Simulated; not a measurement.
The system is CuO.

```
CELL_PARAMETERS angstrom
2.83633 0.00000 0.00000
-1.41816 2.45633 0.00000
0.00000 0.00000 2.76811
ATOMIC_POSITIONS crystal
Cu 0.00000 0.00000 0.00000
O 0.66667 0.33333 0.50000
```

Measurements of this composition are mostly on another form, of space group No. 15.

Base run:

| Quantity | Value |
| --- | --- |
| Program | unnamed code |
| Functional | r2SCAN |
| Potentials or basis | built-in PAW |
| Cutoff | 500 eV |
| Density cutoff | 2000 eV |
| k mesh | 11 × 11 × 10 |
| Occupations | fermi-dirac, width 0.05 eV |
| Spin | no spin polarisation |
| Hubbard terms | Cu d U = 5.3 eV |

Its results: band gap on the k mesh none (metal or under the smearing width); pressure -4.3 GPa.

Q: The run is repeated on the same cell with these changes: functional from r2SCAN to PBEsol; cutoff from 500 eV to 420 eV; density cutoff from 2000 eV to 1680 eV. What comes out?

A: Band gap on the k mesh none (metal or under the smearing width); pressure -5.8 GPa.

Caveats: an odd number of electrons without spin polarisation forces a metal; a magnetic or distorted state may lie lower; the run has no spin polarisation; U without spin polarisation on a metal has little footing; the PAW data sets come from PBE, with cores solved anew for the run's functional, which leaves a small shift of forces and pressure.

Not every run made on this cell is shown here.

Wall time of the runs with 2 atoms in the input: PBEsol+U band structure, 4.5 s; r2SCAN+U band structure, 9.1 s. They ran on 2 threads of Arm Neoverse V1. Launch command: `dft run input.yaml --threads 2 --pin off --max-ram 5632MiB --backend cpu --events-out ev --progress --plain --runs-dir out`. The times give a sense of scale, and aren't a controlled comparison. The hosts were shared with other jobs. The program was a development build.
